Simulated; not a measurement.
The elements of this relaxed trial crystal are hidden behind letters.

```
lattice vectors (Å)
   3.9334    0.0000    0.0000
  -0.0648    5.2563    0.0000
  -0.0051   -2.2959    6.2817
fractional positions
X 0.0008 0.3386 0.3325
X 0.5003 0.8420 0.8291
Z 0.4973 0.9859 0.2517
Z 0.9971 0.4868 0.7524
Q 0.0023 0.1734 0.9170
Q 0.5022 0.6733 0.4172
```

The calculation used DFT PBE, scalar-relativistic, plane waves, PAW. The final run on the 6-atom cell used 420 eV, a Γ-centred 10×8×6 mesh, 0.10 eV smearing and no spin polarisation.

* Space group: P1 (No. 1)
* Conventional cell: a = 3.933 Å, b = 5.257 Å, c = 6.688 Å, α = 110.1°, β = 90.0°, γ = 90.7°
* Volume per atom: 21.65 Å³
* Density: 4.51 g/cm³
* Energy over the elements: −0.25 eV/atom
* Gap on the 10×8×6 mesh of the 6-atom cell: 0 eV (a metal)

Energies are uncorrected and count from the elements' standard states at the same level.

Question: X is a d-block element of period 4, Z is a p-block element of period 4 and Q is a p-block element of period 3. Which elements are they?

Answer: X = Zn, Z = Se, Q = S, so the formula is ZnSeS. Density times volume gives a mean mass of 4.51 × 21.65/1.6605 = 58.8 u per atom, and this set has 58.8 u. Zn on its first site is surrounded by 3 S at 2.56–2.61 Å and 3 Se at 2.62–2.64 Å; Se on its first site has 1 S at 2.27 Å and 3 Zn at 2.62–2.66 Å; S on its first site is surrounded by 1 Se at 2.27 Å and 3 Zn at 2.55–2.61 Å; 3 more sites not described. Other sets within the hints have nearly the same mass, so mass alone doesn't settle it; this one was computed.

This cell was reached by moving the atoms of another relaxed cell at random and relaxing again, last within the group found; it had no such test of its own. Another cell of ZnSeS relaxed alike, in P1, lies 18 meV/atom lower, so this cell isn't the stable form at this level.

Wall time of the runs with 6 atoms in the input, where recorded: PBE single point, 9.1 s; PBE cell relaxation (2 runs), 3.2 to 3.4 min each. They ran on one thread of Intel Xeon Gold 6455B (Sapphire Rapids). Launch command: `dft run input.yaml --threads 1 --pin off --max-ram 2560MiB --backend cpu --events-out ev --progress --plain --runs-dir out`. This isn't a like-for-like benchmark. The hosts were shared, so the times are rough. The program was a development build.
